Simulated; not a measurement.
An input:

```yaml
crystal:
  lattice:
    - [-1.792246226, 1.792246226, 1.792246226]
    - [1.792246226, -1.792246226, 1.792246226]
    - [1.792246226, 1.792246226, -1.792246226]
  atoms:
    - { symbol: Zr, position: [0.0, 0.0, 0.0] }
hamiltonian:
  xc: r2scan
  pseudopotentials:
    kind: paw_fr
    paw:
      Zr: "pseudopotentials/Zr.paw"
basis:
  ecutwfc: 500
  fft_grid_basis: typed
kpoints:
  mp_grid: { grid: [12, 12, 12], shift: [0, 0, 0] }
magnetization:
  noncollinear: true
  spin_orbit: true
scf:
  occupations: { method: fermi_dirac, width: 0.1 }
```

Terminal output

```
Engine: dft, x86_64-unknown-linux-gnu
Pseudopotentials: kind: paw_fr
Pseudopotential: Zr, paw_fr, valence charge 12, recommended cutoff 500 eV (meta_gga) 
Functional definition: r2SCAN
  parameter k0 = 0.174
  parameter k1 = 0.065
  parameter a1 = 4.9479
  exchange = r2scan_x(k0 = k0, k1 = k1, a1 = a1)
  correlation = r2scan_c
non-collinear run that drives no moment, with spin-orbit: no starting moment large enough to seed its density (crystal.atoms[].spin), no starting occupations that ask for one, no magnetisation constraint and no magnetic field, so the semilocal B_xc is pinned to zero
Crystal: 1 atoms, lattice volume = 23.028 Å³
Basis set: ecut = 500 eV, 603 PW (Γ), exchange–correlation on 96×96×96 points (64 copies of the dense FFT grid, shifted against one another)
Bands: 20, of which v1, the nominal top of the filled ones, is band 12 counted from 1 (11 counted from 0)
Symmetry: 48 space group operations + 48 with time reversal
Magnetic group: BNS 229.141 (UNI 1643), of the structure as read, at distance tolerance 2.8e-5 Å
k-points: 72 of 1728
Projection manifold: j_resolved (fully-relativistic pseudo-atomic orbitals)
Non-local potential: Zr, projectors of the file, l = 0: 3, l = 1: 4, l = 2: 4, l = 3: 4
PAW form: soft (Blöchl's): semilocal exchange-correlation on the pseudo side does not see the compensation charge
PAW frozen core: Zr, regenerated for the run's functional (the file was generated under x = pbe(κ = 0.804, μ = 0.2195149727645171), c = pbe(β = 0.06672455060314922))
PAW one-centre angular grid: Zr, 590 points (default); XC on 224 Gauss nodes
Initial density: superposition of atomic densities (chi_scale 0.1, normalization cell)
Initial wavefunctions: pseudopotential atomic-orbital guess
Functional: x = r2scan, c = r2scan; τ floored in thin density (d = 2e-4 eV/Å³)
iter 1 solved again at ethr=1.97e-3 eV; its pass at ethr=3.10e-3 eV (dr2=2.36e-1 eV) is discarded
SCF iter   1: F=—  HF=-4189.938041 eV  |F-HF|=—  |Δ(HF+E_count)|=         —  Δρ=2.82e-2  dr2=2.45e-1  dr2_τ=1.14e-3  dr2_m=0.00e0 (ungated)  ethr=1.97e-3  |M|=0.00e0 ∫|m|=0.00e0 μB  |m|>n=0.0e0 m-floor=0.0e0 τ_xc=0.0e0  β_m=0.30  ⟨swp⟩=1.1  Hψ=5091  notcnv=0
SCF iter   2: F=—  HF=-4189.925283 eV  |F-HF|=—  |Δ(HF+E_count)|=   1.28e-2  Δρ=1.54e-2  dr2=6.74e-2  dr2_τ=8.66e-4  dr2_m=0.00e0 (ungated)  ethr=1.97e-3  |M|=0.00e0 ∫|m|=0.00e0 μB  |m|>n=0.0e0 m-floor=0.0e0 τ_xc=0.0e0  β_m=0.46  ⟨swp⟩=3.0  Hψ=1338  notcnv=0
SCF iter   3: F=—  HF=-4189.910982 eV  |F-HF|=—  |Δ(HF+E_count)|=   1.43e-2  Δρ=3.62e-3  dr2=1.12e-3  dr2_τ=7.09e-5  dr2_m=0.00e0 (ungated)  ethr=5.61e-4  |M|=0.00e0 ∫|m|=0.00e0 μB  |m|>n=0.0e0 m-floor=0.0e0 τ_xc=0.0e0  β_m=0.60  ⟨swp⟩=2.1  Hψ=1337  notcnv=0
SCF iter   4: F=—  HF=-4189.911901 eV  |F-HF|=—  |Δ(HF+E_count)|=   9.19e-4  Δρ=9.35e-4  dr2=1.02e-4  dr2_τ=4.30e-6  dr2_m=0.00e0 (ungated)  ethr=9.34e-6  |M|=0.00e0 ∫|m|=0.00e0 μB  |m|>n=0.0e0 m-floor=0.0e0 τ_xc=0.0e0  β_m=0.64  ⟨swp⟩=2.5  Hψ=1137  notcnv=0
SCF iter   5: F=—  HF=-4189.912018 eV  |F-HF|=—  |Δ(HF+E_count)|=   1.18e-4  Δρ=1.07e-4  dr2=1.12e-6  dr2_τ=3.28e-8  dr2_m=0.00e0 (ungated)  ethr=8.53e-7  |M|=0.00e0 ∫|m|=0.00e0 μB  |m|>n=0.0e0 m-floor=0.0e0 τ_xc=0.0e0  β_m=0.82  ⟨swp⟩=2.9  Hψ=1169  notcnv=0
SCF iter   6: F=—  HF=-4189.912021 eV  |F-HF|=—  |Δ(HF+E_count)|=   3.19e-6  Δρ=2.16e-5  dr2=1.01e-7  dr2_τ=3.83e-9  dr2_m=0.00e0 (ungated)  ethr=8.33e-10  |M|=0.00e0 ∫|m|=0.00e0 μB  |m|>n=0.0e0 m-floor=0.0e0 τ_xc=0.0e0  β_m=0.85  ⟨swp⟩=3.0  Hψ=1682  notcnv=0
SCF iter   7: F=-4189.912021 eV  HF=-4189.912021 eV  |F-HF|=1.19e-9  |Δ(HF+E_count)|=   5.01e-8  Δρ=4.05e-6  dr2=2.50e-9  dr2_τ=1.30e-10  dr2_m=0.00e0 (ungated)  ethr=8.33e-10  |M|=0.00e0 ∫|m|=0.00e0 μB  |m|>n=0.0e0 m-floor=0.0e0 τ_xc=0.0e0  ⟨swp⟩=2.0  Hψ=1445  notcnv=0
SCF 1 converged in 7 iterations: F = -4189.912021 eV  dr2 = 2.50e-9
SCF converged after 7 iterations
Magnetization: |M| = 0.0000 μB,  M = (+0.0000, +0.0000, +0.0000) μB
Absolute magnetization: 0.0000 μB (∫|m|)
  site 0: m = (+0.0000, +0.0000, +0.0000) μB, |m| = 0.0000 μB  (R = 1.28 Å)
Free energy (F): -4189.912021 eV
Harris-Foulkes:  -4189.912021 eV  (|F-HF|=1.19e-9)
Internal energy: -4189.853160 eV  (E = F + TS)
E sigma→0 (E₀):  -4189.882591 eV
Entropy (-TS):   -0.058862 eV (-58.862 meV/atom)
Fermi energy:    13.909271 eV
--- Per-component energies (eV) ---
  E_band       = -103.662063
  E_kinetic    = 332.103761
  E_local      = -619.809766  (includes V_loc(G=0)·N_el)
  E_nonlocal   = 80.425512
  E_hartree    = 191.425441
  E_xc         = -155.105278
  E_vxc        = -210.380377  (∫ρ·V_xc dr)
  E_paw        = -2966.120212  (= ΣΔE_a)
  E_vpaw       = -81.347923  (= ΣTr[D̂ρ^β])
  E_aug_tail   = 0.000009  (compensation charges beyond the density's cutoff)
  E_vtau       = 12.495136  (kinetic-family band-sum trace: ∫τ·v_τ [+ j·A + Jᵃ·Aᵃ] dr)
  E_ewald      = -1052.607698
  E_core_change = -0.164930  (= ΣΔE_core)
  E_smearing   = -0.058862  (= −TS)
  E_closure    = -0.000000  (closes the sum)
  Σ components = -4189.912021   (vs F -4189.912021, Δ=0.00e0)
```

Launched by

```sh
dft run input.yaml --threads 1 --pin off --max-ram 3584MiB --backend cpu --events-out ev --progress --plain --runs-dir out
```

On 1 thread of Intel(R) Xeon(R) Platinum 8259CL CPU @ 2.50GHz (Skylake/Cascade Lake) (shared host) this took about 16 s of wall time and 16 s of CPU time.
